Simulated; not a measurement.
RbH (rocksalt), relaxed with r2SCAN in a plane-wave code. The symmetry is Fm-3m (No. 225, cubic); a = 6.004 Å in the conventional setting, 27.06 Å³ an atom. Rb has 6 H at 3.00 Å; H has 6 Rb at 3.00 Å.

The axes x, y and z are those of this cell:
```xyz
2
Lattice="0.0000 3.0021 3.0021 3.0021 0.0000 3.0021 3.0021 3.0021 0.0000" Properties=species:S:1:pos:R:3 pbc="T T T"
Rb    0.0000    0.0000    0.0000
H     3.0021    3.0021    3.0021
```

Unstrained: PBE gives a direct gap of 2.911 eV at L. r2SCAN gives a direct gap of 3.323 eV at L. The HSE06 gap is direct at L: 3.907 eV. Meshes: PBE 8×8×8, r2SCAN 8×8×8, HSE06 6×6×6. Strains are changes of length per length, and xy shears are angles. After each strain the atoms were relaxed again with r2SCAN within the symmetry that the strain leaves, so tilts or polar shifts that break it weren't tested; points keep the names that they have in the unstrained zone. The values are computed, spin-unpolarised, and not measurements.

Question: Estimate what xy shear, engineering strain (angle) -4.87 % does to the gap.

Answer: PBE: the gap goes from 2.911 to 2.832 eV (-0.079 eV); it turns from direct (L) to indirect (L → L [(0, -1/2, 0)]). r2SCAN: the gap goes from 3.323 to 3.249 eV (-0.074 eV); it turns from direct (L) to indirect (L → L [(0, -1/2, 0)]). HSE06: the gap goes from 3.907 to 3.825 eV (-0.082 eV); it turns from direct (L) to indirect (L → L [(0, -1/2, 0)]). The r2SCAN energy rises by 1.4 meV an atom.

Question: Apply isotropic +0.37 % on every length. How far does the gap move, against the unstrained cell?

Answer: PBE: the gap goes from 2.911 to 2.916 eV (+0.005 eV). r2SCAN: the gap goes from 3.323 to 3.327 eV (+0.004 eV). HSE06: the gap goes from 3.907 to 3.909 eV (+0.002 eV). The r2SCAN energy rises by 0.1 meV an atom.

Question: Apply biaxial -5.82 % in x and y, z held. How far does the gap move, against the unstrained cell?

Answer: PBE: the gap goes from 2.911 to 2.814 eV (-0.097 eV). r2SCAN: the gap goes from 3.323 to 3.224 eV (-0.099 eV). HSE06: the gap goes from 3.907 to 3.839 eV (-0.068 eV). The r2SCAN energy rises by 22.4 meV an atom.

The meshes of the hybrids are coarse, so their gaps aren't converged to the digits shown.

Wall times with 2 atoms in the input: PBE single point (4 runs), 0.49 to 1.8 s each; r2SCAN single point (4 runs), 1.2 to 4.5 s each; HSE06 single point (4 runs), 15 to 92 s each. They ran on 2 to 4 threads (processor not recorded). Launch command of the longest: `dft run input.yaml --threads 2 --pin off --max-ram 2211MiB --backend cpu --events-out ev --progress --plain --runs-dir out`. Each time covers all that its run computed. The program was a development build.
